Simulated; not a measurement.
## Single run: SrLi2SnSe4

Input:

```yaml
crystal:
  lattice:
    - [-3.491388, 3.491388, 4.151495]
    - [3.491388, -3.491388, 4.151495]
    - [3.491388, 3.491388, -4.151495]
  atoms:
    - { symbol: Sn, position: [0.0, 0.0, 0.0] }
    - { symbol: Sr, position: [0.5, 0.5, 0.0] }
    - { symbol: Li, position: [0.25, 0.75, 0.5] }
    - { symbol: Li, position: [0.75, 0.25, 0.5] }
    - { symbol: Se, position: [0.03526, 0.03526, 0.4132] }
    - { symbol: Se, position: [0.96474, 0.37794, 0.0] }
    - { symbol: Se, position: [0.62206, 0.62206, 0.5868] }
    - { symbol: Se, position: [0.37794, 0.96474, 0.0] }
  symmetry: { tolerance: 0.0003 }
kpoints:
  mp_grid: { grid: [4, 3, 5], shift: [0, 0, 0] }
magnetization:
  spin_polarized: false
scf:
  occupations: { method: fermi_dirac }
  max_iter: 100
hamiltonian:
  pseudopotentials: { kind: paw }
  xc: r2scan
basis:
  ecutwfc: 500
output:
  forces: true
  stress: true
  eigenvalues: true
```

Launch command:

```bash
dft run input.yaml --threads 1 --pin off --max-ram 2560MiB --backend cpu --events-out ev --progress --plain --runs-dir out
```

Origin of the cell: a known structure type with other elements, at an estimated volume, so it need not be a known compound.

The smearing width isn't typed, so it takes its default of 0.1 eV.

Output (shortened):

```
SCF iter   1: F=—  HF=-31926.997734 eV  Δρ=4.36e-3  dr2=4.84e-2  dr2_τ=2.74e-2  defer=1
SCF iter   2: F=—  HF=-31927.095646 eV  Δρ=2.18e-3  dr2=1.04e-2  dr2_τ=4.63e-4  defer=96
SCF iter   3: F=—  HF=-31927.096089 eV  Δρ=7.82e-4  dr2=1.24e-3  dr2_τ=4.56e-5  defer=65
SCF iter   4: F=—  HF=-31927.096288 eV  Δρ=2.13e-4  dr2=7.57e-5  dr2_τ=2.70e-6  defer=65
SCF iter   5: F=—  HF=-31927.096247 eV  Δρ=3.09e-5  dr2=2.32e-6  dr2_τ=4.75e-7  defer=65
SCF iter   6: F=—  HF=-31927.096248 eV  Δρ=8.10e-6  dr2=1.94e-7  dr2_τ=4.87e-9  defer=65
SCF iter   7: F=-31927.096248 eV  HF=-31927.096248 eV  Δρ=2.64e-6  dr2=2.82e-8  dr2_τ=1.50e-9
SCF 1 converged in 7 iterations: F = -31927.096248 eV  dr2 = 2.82e-8
SCF converged after 7 iterations
Free energy (F): -31927.096248 eV
Harris-Foulkes:  -31927.096248 eV  (|F-HF|=5.12e-8)
Internal energy: -31927.096247 eV  (E = F + TS)
E sigma→0 (E₀):  -31927.096247 eV
Entropy (-TS):   -0.000001 eV (-0.000 meV/atom)
[… 22 lines left out …]
  atom   4  Li    -0.000191    -0.000160     0.000111
  atom   5  Se     0.254946     0.255104    -0.252279
  atom   6  Se     0.253872    -0.253845     0.250778
  atom   7  Se    -0.255090    -0.255002    -0.252287
  atom   8  Se    -0.254000     0.254012     0.252153
  max |Σ_I F_I| component: 6.14e-6 eV/Å
--- Stress (GPa, compression-positive) ---
        1.504468       0.001912       0.001762
        0.001912       1.504386      -0.001765
        0.001762      -0.001765       1.244765
  P = ⅓ Tr σ = 1.4179 GPa (14.179 kbar)
```

**Question.** What is wrong with this input?

**Answer.** It holds a mesh that breaks the symmetry: `kpoints.mp_grid.grid` typed as [4, 3, 5]. The run converged. It reached the result of a sound input all the same, in 7 SCF iterations against 7.

Time: 57 s of wall time on 1 CPU thread(s) of a shared host, from the program's own first density.
